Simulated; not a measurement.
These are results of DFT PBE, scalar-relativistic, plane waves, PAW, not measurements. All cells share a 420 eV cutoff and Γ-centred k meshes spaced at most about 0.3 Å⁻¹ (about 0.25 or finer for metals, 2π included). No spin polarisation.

Each guess is relaxed in cell and atoms at zero pressure, on a coarse mesh first where it starts far from rest and then on a converged one. The steps can't lower the symmetry of the start, but it can rise. Energies are static (0 K, no zero-point motion).

Two unrelaxed guesses for Zr2SiC2:

Guess 1.

```yaml
crystal:
  lattice:
    - [4.07968, 0.00000, 0.00000]
    - [-2.03984, 3.53310, 0.00000]
    - [0.00000, 0.00000, 5.84598]
  atoms:
    - { symbol: Zr, position: [0.33333, 0.66667, 0.49228] }
    - { symbol: Zr, position: [0.66667, 0.33333, 0.50772] }
    - { symbol: Si, position: [0.00000, 0.00000, 0.50000] }
    - { symbol: C, position: [0.00000, 0.00000, 0.72933] }
    - { symbol: C, position: [0.00000, 0.00000, 0.27067] }
```

Guess 2.

```yaml
crystal:
  lattice:
    - [-2.17617, 2.17617, 4.39197]
    - [2.17617, -2.17617, 4.39197]
    - [2.17617, 2.17617, -4.39197]
  atoms:
    - { symbol: Zr, position: [0.75000, 0.25000, 0.50000] }
    - { symbol: Zr, position: [0.25000, 0.75000, 0.50000] }
    - { symbol: Si, position: [0.50000, 0.50000, 0.00000] }
    - { symbol: C, position: [0.83936, 0.83936, 0.00000] }
    - { symbol: C, position: [0.16064, 0.16064, 0.00000] }
```

Question: Do they relax into the same structure? If not, which is lower?

Answer: No. Guess 2 ends lower, by 0.32 eV/atom. Guess 1: P-3m1 at 16.9 Å³/atom → P-3m1 at 16.6 Å³/atom; Guess 2: I4/mmm at 16.6 Å³/atom → I4/mmm at 15.6 Å³/atom. Counting C atoms around Si and Zr (those within 1.25 times the shortest such distance or 1.15 times the sum of covalent radii), the end of guess 1 has Zr 3, Si 2 and the end of guess 2 has Zr 4, Si 2. End of guess 1. Conventional cell: a = 3.790 Å, c = 6.676 Å. Zr has 3 C at 2.21 Å and 3 Si at 2.75 Å; around Si lie 2 C at 1.98 Å and 6 Zr at 2.75 Å; around C lie 1 Si at 1.98 Å and 3 Zr at 2.21 Å. End of guess 2. Conventional cell: a = 4.602 Å, c = 7.353 Å. Zr has 4 C at 2.30 Å and 4 Si at 2.95 Å; around Si lie 2 C at 1.90 Å and 8 Zr at 2.95 Å; around C lie 1 Si at 1.90 Å and 4 Zr at 2.30 Å.

Cells without such a test can be saddle points. Shaken at random and relaxed again, the end of guess 1 falls into a cell with space group P1 (No. 1), 0.46 eV/atom lower and the lowest form computed, so it is a saddle point or a shallow minimum. Some types were kept out of the candidates beforehand, so the set may lack a known form.
